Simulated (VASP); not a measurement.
TaPbO4:

```xyz
12
Lattice="-2.5948 2.6479 5.5969 2.7450 -2.6480 5.6675 2.5957 2.6489 -5.5970" Properties=species:S:1:pos:R:3 pbc="T T T"
Ta    0.1256    0.1060    0.0156
Ta    0.0648    2.5408    2.8254
Pb    2.7881    0.0064    2.8294
Pb    0.0958    0.0426    5.5644
O     1.7050   -1.4712    4.6161
O     0.8510    4.1193   -1.0485
O     1.4456    1.6982    6.6603
O     1.3171    0.9048    1.0397
O     1.0173    1.3086    3.9081
O     1.7010    1.2106   -1.7039
O     1.2213    3.6432    1.8234
O     1.4792   -0.8706    7.4582
```

The cell was built by a generator and needn't be a form met in nature.

* Program: VASP 6.6.1
* Task: relaxation of cell and atoms
* Functional: PBE
* Potentials or basis: VASP PAW PBE potentials, release 64 (Ta_pv, Pb_d, O)
* Cutoff: 520 eV
* k mesh: 6 × 6 × 6
* Occupations: gaussian, width 0.15 eV
* Spin: no spin polarisation

At the start: pressure 6.3 GPa; volume 13.27 Å³/atom.

Q: How do energy, volume and symmetry change on relaxing?

A: Over 39 steps the energy falls by 74.9 meV/atom and the volume is 13.67 Å³/atom (+3.0 %); space group C2/c (No. 15, to 0.05 Å).

Step by step:
```csv
step,energy change (eV),largest force (eV/Å),pressure (GPa),volume (Å³)
1,0.0000,5.9725,6.33,159.30
2,0.7446,5.3909,-5.76,171.61
3,-0.6180,1.3906,-1.31,163.56
4,-0.6232,1.3263,-0.97,163.27
5,-0.6241,1.3099,-0.77,163.10
6,-0.7291,2.0098,0.79,162.75
7,-0.7503,1.0131,0.19,162.85
8,-0.8367,0.7415,0.75,163.01
9,-0.8368,0.7771,0.77,163.01
10,-0.8684,0.3814,-0.85,164.36
11,-0.8691,0.3162,-0.63,164.18
12,-0.8767,0.2845,0.31,163.49
13,-0.8768,0.2309,0.23,163.57
14,-0.8835,0.1858,0.18,163.53
15,-0.8841,0.2738,0.16,163.52
16,-0.8880,0.1839,-0.17,163.74
17,-0.8881,0.1541,-0.14,163.72
18,-0.8906,0.1152,0.20,163.60
19,-0.8909,0.1394,0.33,163.56
20,-0.8930,0.0792,0.07,163.91
21,-0.8931,0.1141,-0.02,164.00
22,-0.8945,0.0805,-0.13,164.20
23,-0.8946,0.1167,-0.16,164.25
24,-0.8954,0.0727,0.07,164.16
25,-0.8954,0.0731,0.06,164.16
26,-0.8963,0.0502,0.04,164.20
27,-0.8965,0.0683,0.00,164.22
28,-0.8968,0.0834,-0.09,164.24
29,-0.8968,0.0739,-0.09,164.24
30,-0.8972,0.0495,0.00,164.14
31,-0.8973,0.0549,0.01,164.11
32,-0.8976,0.0358,0.04,164.07
33,-0.8976,0.0444,0.07,164.06
34,-0.8978,0.0497,-0.02,164.12
35,-0.8979,0.0618,-0.04,164.13
36,-0.8979,0.0907,-0.10,164.16
37,-0.8981,0.0827,-0.09,164.15
38,-0.8983,0.0666,-0.03,164.11
39,-0.8985,0.0290,0.02,164.08
```

Final structure:
```cif
data_structure
_symmetry_space_group_name_H-M 'P 1'
_symmetry_Int_Tables_number 1
_cell_length_a 6.8537
_cell_length_b 6.8705
_cell_length_c 6.8203
_cell_angle_alpha 134.115
_cell_angle_beta 133.545
_cell_angle_gamma 67.629
_cell_volume 164.08
loop_
_atom_site_label
_atom_site_type_symbol
_atom_site_fract_x
_atom_site_fract_y
_atom_site_fract_z
_atom_site_occupancy
Ta1 Ta 0.99798 0.99817 0.00246 1
Ta2 Ta 0.75203 0.25248 0.49830 1
Pb1 Pb 0.24834 0.74944 0.49892 1
Pb2 Pb 0.50171 0.50136 0.00163 1
O1 O 0.14937 0.72979 0.05956 1
O2 O 0.67016 0.08991 0.94112 1
O3 O 0.91591 0.85027 0.58817 1
O4 O 0.26291 0.32898 0.41340 1
O5 O 0.60049 0.52032 0.44022 1
O6 O 0.07873 0.16037 0.55653 1
O7 O 0.83493 0.40090 0.91334 1
O8 O 0.48810 0.92099 0.08668 1
```

Time and hardware: the PBE cell relaxation behind this (12 atoms in its input) needed 48 min on 4 MPI ranks of Intel Xeon 6975P-C (Granite Rapids). Launch command: `mpirun -np 4 vasp_std > vasp.out`. The host was shared with other jobs, which can slow a run.
